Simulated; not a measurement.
Theory: DFT PBE, scalar-relativistic, plane waves, PAW. Settings: cutoff 420 eV, Γ-centred meshes spaced at most about 0.3 Å⁻¹, and about 0.25 Å⁻¹ or finer for metals (2π included), Gaussian smearing. No spin polarisation.

Each guess is relaxed in cell and atoms at zero pressure, on a coarse mesh first where it starts far from rest and then on a converged one. The steps can't lower the symmetry of the start, but it can rise. Energies are static (0 K, no zero-point motion).

This guess for LiHg isn't its lowest structure:

Space group R-3m:H (No. 166). a = 2.988 Å, b = 2.988 Å, c = 12.787 Å, α = 90.00°, β = 90.00°, γ = 120.00°
| atom | site | symmetry | x | y | z |
| --- | --- | --- | --- | --- | --- |
| Li | 3b | -3m | 0.6667 | 0.3333 | 0.8333 |
| Hg | 3a | -3m | 0.0000 | 0.0000 | 0.0000 |

Problem. What does it relax into?

Solution. R-3m at 16.5 Å³/atom → R-3m (CuPt (L1_1) type) at 20.7 Å³/atom. Conventional cell: a = 3.312 Å, c = 13.070 Å. Around Li lie 6 Hg at 2.90 Å and 6 Li at 3.31 Å; Hg has 6 Li at 2.90 Å and 6 Hg at 3.31 Å.

```
CELL_PARAMETERS angstrom
1.65607 0.95613 4.35653
-1.65607 0.95613 4.35653
0.00000 -1.91227 4.35653
ATOMIC_POSITIONS crystal
Li 0.50000 0.50000 0.50000
Hg 0.00000 0.00000 0.00000
```

Problem. How far does this end lie above the lowest form of LiHg relaxed in the same way, and what is that form?

Solution. It lies 119 meV/atom above the lowest of the 7 forms computed, a structure that the Crystallography Open Database (COD) lists, of the caesium chloride type. Space group Pm-3m (No. 221), cubic, a = 3.339 Å. Around Li lie 8 Hg at 2.89 Å and 6 Li at 3.34 Å; Hg is surrounded by 8 Li at 2.89 Å and 6 Hg at 3.34 Å. That form has 18.6 Å³/atom and no gap on its mesh, nor has the guess's end. Counting all near atoms (those within 1.25 times the shortest distance at each site; a plus sign parts nearer from farther groups), the guess's end has Li 6+6, Hg 6+6 and the lowest form has Li 8+6, Hg 8+6.

Spin–orbit coupling, which can matter for Hg, is left out. Some candidate types were left out of the draw beforehand, so a known form may be missing.
